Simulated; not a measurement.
## HfCl6: from a guess to a relaxed structure

Level of theory: DFT PBE, scalar-relativistic, plane waves, PAW. Cutoff 420 eV, Gaussian smearing, Γ-centred meshes. Cell and atoms relax first on a coarse mesh, the cell is then made exact in the group found at 0.06 to 0.08 Å, and last on a converged mesh; the steps can't lower the symmetry of their start. No spin polarisation.

The cell of HfCl6 is invented: species swapped into a database cell of WCl6 (R-3, No. 148), with Hf on the W sites. Lengths were set from tabulated atomic sizes, so they are only a guess.

```yaml
crystal:
  lattice:
    - [3.13039, 1.80733, 5.69326]
    - [-3.13039, 1.80733, 5.69326]
    - [0.00000, -3.61466, 5.69326]
  atoms:
    - { symbol: Hf, position: [0.00000, 0.00000, 0.00000] }
    - { symbol: Cl, position: [0.77519, 0.37630, 0.08190] }
    - { symbol: Cl, position: [0.22481, 0.62370, 0.91810] }
    - { symbol: Cl, position: [0.37630, 0.08190, 0.77519] }
    - { symbol: Cl, position: [0.08190, 0.77519, 0.37630] }
    - { symbol: Cl, position: [0.62370, 0.91810, 0.22481] }
    - { symbol: Cl, position: [0.91810, 0.22481, 0.62370] }
```

The zero of energy is the elements' standard structures at the same level (Cl₂ as a molecule); no fitted shifts are applied.

Task: Describe the relaxed structure.

Result: The symmetry stays R-3 (No. 148). The volume per atom grows by 30.7 %, from 27.6 to 36.1 Å³. The shortest distance goes from 2.30 Å (Hf–Cl) to 2.45 Å (Hf–Cl). The ratio c/a of the conventional cell changes by a factor of 0.81. Conventional cell: a = 7.347 Å, c = 16.213 Å. Hf has 6 Cl at 2.45 Å; around Cl lies 1 Hf at 2.45 Å.

```
Hf Cl
1.0
     3.67346    2.12087    5.40442
    -3.67346    2.12087    5.40442
     0.00000   -4.24174    5.40442
Hf Cl
1 6
Direct
  0.00000 0.00000 0.00000
  0.84986 0.39280 0.00506
  0.15014 0.60720 0.99494
  0.39280 0.00506 0.84986
  0.00506 0.84986 0.39280
  0.60720 0.99494 0.15014
  0.99494 0.15014 0.60720
```

Task: How does it come out in energy, and is it a metal?

Result:

- Formation energy: −1.09 eV/atom
- Gap on the 6×6×6 mesh of the 7-atom cell: 0 eV (a metal)

The last run used Gaussian smearing of 0.10 eV. Weakly bound directions are ill-defined at this level, which has no dispersion term. These runs have no spin–orbit coupling, which can matter for Hf. The cell is a metal run without spin; a magnetic state may lie lower. A structure relaxed within its symmetry needn't be a true minimum. Another cell of the same search, in P1, lies 256 meV/atom lower, so this cell isn't the stable form at this level.

Time and hardware: 3 of the runs behind this (PBE cell relaxation; inputs of 7 to 14 atoms) needed 13 to 41 s of wall time each, on 1 to 4 threads of AMD EPYC 9R45 (Zen 5). Launch command of the longest: `dft run input.yaml --threads 1 --pin off --max-ram 2560MiB --backend cpu --events-out ev --progress --plain --runs-dir out`. The hosts were shared, so the times are rough. The program was a development build.
